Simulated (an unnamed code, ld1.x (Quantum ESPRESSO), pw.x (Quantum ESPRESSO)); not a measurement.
pw.x on bcc Au: one setting changed

Potential: norm-conserving RRKJ (Kleinman–Bylander form), ld1.x (Quantum ESPRESSO) 7.5, PBE; core [Xe] 4f14, reference 5d10 6s1 6p0; waves: 6p (bound, empty): rc 3.45 bohr; 5d (bound): rc 1.70 bohr; 6s (bound): rc 1.65 bohr; local part: the s channel; core correction: none; rho0 0.02.

The reference run (k-mesh 14³, cutoffs 110/440 Ry, Fermi–Dirac 0.01 Ry, mixing_beta 0.4, conv_thr 1e-9, no spin) gives 1.49 GPa at 18.006 Å³/atom, where all-electron LAPW gives 0.07 GPa. This run, with its own iteration cap, changes smearing to mv.

```
&control
  calculation='scf', prefix='x', pseudo_dir='./', outdir='./tmp', tstress=.true., disk_io='none'
/
&system
  ibrav=0, nat=1, ntyp=1, ecutwfc=110, ecutrho=440, nbnd=13,
  occupations='smearing', smearing='mv', degauss=0.01
/
&electrons
  conv_thr=1e-09, mixing_beta=0.4, electron_maxstep=60
/
ATOMIC_SPECIES
Au 1.0 Au.UPF
CELL_PARAMETERS angstrom
  -1.65114704 1.65114704 1.65114704
  1.65114704 -1.65114704 1.65114704
  1.65114704 1.65114704 -1.65114704
ATOMIC_POSITIONS crystal
Au 0.0000 0.0000 0.0000
K_POINTS automatic
14 14 14 0 0 0
```

```bash
pw.x < Au.scf.in > Au.scf.out
```

Task: How does the run end?

Result: It converges in 7 iterations; the free energy moves by +10.7 meV/atom and the pressure by -0.34 GPa. This scheme is built to cancel the term in the square of the width that Fermi–Dirac smearing leaves in the F of a metal.

```
Message from routine setup:
     using ibrav=0 with symmetry is DISCOURAGED, use correct ibrav instead
     lattice parameter (alat)  =       5.4044  a.u.
     unit-cell volume          =     121.5105 (a.u.)^3
     number of electrons       =        11.00
     number of Kohn-Sham states=           13
     kinetic-energy cutoff     =     110.0000  Ry
     charge density cutoff     =     440.0000  Ry
     scf convergence threshold =      1.0E-09
     Exchange-correlation= PBE
     number of k points=   104  Marzari-Vanderbilt smearing, width (Ry)=  0.0100
     iteration #  1     ecut=   110.00 Ry     beta= 0.40
     total energy              =     -66.69873837 Ry
     estimated scf accuracy    <       0.07100102 Ry
     iteration #  2     ecut=   110.00 Ry     beta= 0.40
     total energy              =     -66.70852140 Ry
     estimated scf accuracy    <       0.00147297 Ry
     iteration #  3     ecut=   110.00 Ry     beta= 0.40
     total energy              =     -66.70878998 Ry
     estimated scf accuracy    <       0.00014219 Ry
     iteration #  4     ecut=   110.00 Ry     beta= 0.40
     total energy              =     -66.70879857 Ry
     estimated scf accuracy    <       0.00000182 Ry
     iteration #  5     ecut=   110.00 Ry     beta= 0.40
     total energy              =     -66.70879923 Ry
     estimated scf accuracy    <       0.00000004 Ry
     iteration #  6     ecut=   110.00 Ry     beta= 0.40
     total energy              =     -66.70879923 Ry
     estimated scf accuracy    <       0.00000006 Ry
     iteration #  7     ecut=   110.00 Ry     beta= 0.40
     the Fermi energy is    14.8169 ev
!    total energy              =     -66.70879924 Ry
     estimated scf accuracy    <          1.1E-10 Ry
     smearing contrib. (-TS)   =      -0.00002938 Ry
     The total energy is F=E-TS. E is the sum of the following terms:
     one-electron contribution =       6.42533742 Ry
     hartree contribution      =       7.95339468 Ry
     xc contribution           =     -10.52391115 Ry
     ewald contribution        =     -70.56359081 Ry
     convergence has been achieved in   7 iterations
          total   stress  (Ry/bohr**3)                   (kbar)     P=       11.45
     Message from routine punch:
     Nothing written, as per user request (disk_io='none')
```

The run took about 42 s on one core of a shared host (Neoverse-V1, 32 threads, 247 GiB, load 31).
